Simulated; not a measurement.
These are results of an electronic-structure code, DFT PBE, scalar-relativistic, plane waves, PAW, not measurements. Settings: cutoff 420 eV, Γ-centred meshes spaced at most about 0.3 Å⁻¹, and about 0.25 Å⁻¹ or finer for metals (2π included), Gaussian smearing. Spin is collinear in cells that carry moments; the others ran without spin or lost their moments.

Temperature and zero-point effects are left out.

Compare these two cells of CsSi₂N₃, each relaxed at this level.

A. (no moments)

```cif
data_structure
_symmetry_space_group_name_H-M 'P-3m1'
_symmetry_Int_Tables_number 164
_cell_length_a 3.0775
_cell_length_b 3.0775
_cell_length_c 9.9359
_cell_angle_alpha 90.000
_cell_angle_beta 90.000
_cell_angle_gamma 120.000
_cell_volume 81.50
loop_
_atom_site_label
_atom_site_type_symbol
_atom_site_symmetry_multiplicity
_atom_site_Wyckoff_symbol
_atom_site_fract_x
_atom_site_fract_y
_atom_site_fract_z
_atom_site_occupancy
Cs1 Cs 1 b 0.00000 0.00000 0.50000 1
Si1 Si 2 c 0.00000 0.00000 0.16215 1
N1 N 1 a 0.00000 0.00000 0.00000 1
N2 N 2 d 0.33333 0.66667 0.76799 1
```

B. (parallel moments up to 1.8 μB)

```cif
data_structure
_symmetry_space_group_name_H-M 'Cmmm'
_symmetry_Int_Tables_number 65
_cell_length_a 5.1886
_cell_length_b 13.8021
_cell_length_c 2.9068
_cell_angle_alpha 90.000
_cell_angle_beta 90.000
_cell_angle_gamma 90.000
_cell_volume 208.17
loop_
_atom_site_label
_atom_site_type_symbol
_atom_site_symmetry_multiplicity
_atom_site_Wyckoff_symbol
_atom_site_fract_x
_atom_site_fract_y
_atom_site_fract_z
_atom_site_occupancy
Cs1 Cs 2 b 0.50000 0.00000 0.00000 1
Si1 Si 4 f 0.25000 0.25000 0.50000 1
N1 N 4 i 0.50000 0.23079 0.00000 1
N2 N 2 d 0.00000 0.00000 0.50000 1
```

**Question.** Which is lower in energy, and by how much?

**Answer.** A is lower, by 1.26 eV/atom. A has space group P-3m1 (No. 164), 13.6 Å³/atom and no gap on its mesh; B has space group Cmmm (No. 65), 17.3 Å³/atom and no gap. Counting N atoms around Cs and Si (those within 1.25 times the shortest such distance or 1.15 times the sum of covalent radii; a plus sign parts nearer from farther groups), A has Cs 6, Si 1+3 and B has Cs 6, Si 4. Their magnetic states differ too. The denser one is the lower, and pressure would at first widen the difference. In A, Cs has 6 Cs at 3.08 Å, 6 N at 3.20 Å and 2 Si at 3.36 Å; Si is surrounded by 1 N at 1.61 Å, 3 N at 1.91 Å, 7 Si at 3.08–3.22 Å and 1 Cs at 3.36 Å; N on a site of symmetry -3m is surrounded by 2 Si at 1.61 Å; 1 more site not described. In B, around Cs lie 2 Cs at 2.91 Å, 4 N at 2.97 Å and 2 N at 3.19 Å; around Si lie 4 N at 1.97 Å; N on a site of symmetry m2m is surrounded by 4 Si at 1.97 Å, 2 N at 2.65 Å, 2 N at 2.91 Å and 1 Cs at 3.19 Å; 1 more site not described. Both come from invented guesses.

A magnetic state wasn't ruled out in cells without spin, among them P-3m1. Another magnetic order may lie lower. Cells relaxed within their symmetry can be saddle points.
